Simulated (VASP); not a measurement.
Set up this calculation in VASP 6.6.1, as the native input.

```
Task                   : single point
Functional             : PBE
Dispersion             : D3(BJ)
Potentials or basis    : VASP PAW PBE potentials, release 64 (Be, Na_pv)
Cutoff                 : 520 eV
k mesh                 : 4 × 4 × 1
Occupations            : fermi-dirac, width 0.05 eV
Spin                   : no spin polarisation
Dipole correction      : no
Further INCAR settings : LREAL = Auto; ALGO = Fast; EDIFF = 1e-06; NBANDS = 50
```

The structure of NaBe27 lies in POSCAR:

```
NaBe27
1.0
    6.8700000000      0.0000000000      0.0000000000
    3.4350000000      5.9495950000      0.0000000000
    0.0000000000      0.0000000000     15.5884300000
Be Na
27 1
Direct
    0.0000000000      0.0000000000      0.0641500780
    0.3333333333      0.0000000000      0.0641500780
    0.6666666667      0.0000000000      0.0641500780
    0.0000000280      0.3333332773      0.0641500780
    0.3333333613      0.3333332773      0.0641500780
    0.6666666947      0.3333332773      0.0641500780
   -0.0000000280      0.6666667227      0.0641500780
    0.3333333053      0.6666667227      0.0641500780
    0.6666666387      0.6666667227      0.0641500780
   -0.1113472695      0.2233565478      0.1801010108
    0.2224279137      0.2218093837      0.1818242761
    0.5552822954      0.2222383204      0.1809847432
   -0.1111679345      0.5556482416      0.1817887369
    0.2223149606      0.5558492637      0.1818638567
    0.5554124886      0.5562055905      0.1810889872
   -0.1115235549      0.8879967460      0.1801758740
    0.2244909370      0.8878673254      0.1802221263
    0.5554538775      0.8886628418      0.1811863671
    0.0031507576     -0.0019419809      0.2911650500
    0.3336093986     -0.0005716355      0.2989875825
    0.6664195625     -0.0005788629      0.2963747472
   -0.0002429777      0.3330256933      0.2986056967
    0.3337824260      0.3331527608      0.2993204575
    0.6658963938      0.3348488427      0.2954933884
   -0.0002169663      0.6674313126      0.2990974717
    0.3335209849      0.6671309560      0.2991258260
    0.6665243378      0.6668299271      0.2994225204
    0.8642130814      0.0879365738      0.4478571607
```

The cell was built by a generator and needn't be a form met in nature.

These files were run (other wordings do the same):

INCAR

```
PREC = Accurate
ENCUT = 520
EDIFF = 1E-6
ISMEAR = -1
SIGMA = 0.05
LREAL = Auto
LASPH = T
NELM = 100
ALGO = Fast
ISIF = 2
LWAVE = F
LCHARG = F
GGA = PE
IVDW = 12
NBANDS = 50
```

KPOINTS

```
regular mesh
0
Gamma
  4 4 1
```

Potentials or basis: VASP PAW PBE potentials, release 64 (Be, Na_pv).

The run is started by

```sh
$ cat potpaw_PBE.64/Be/POTCAR potpaw_PBE.64/Na_pv/POTCAR > POTCAR
$ mpirun -np 1 vasp_std > vasp.out
```

Results of the run:

```json
{
  "Largest force": "0.051 eV/Å",
  "Band gap on the k mesh": "none (metal or under the smearing width)",
  "Dispersion energy per atom": "-0.222 eV"
}
```

Run time: 16 min on 1 thread of Intel(R) Xeon(R) Platinum 8488C (Sapphire Rapids) (shared host), peak memory 0.78 GiB.
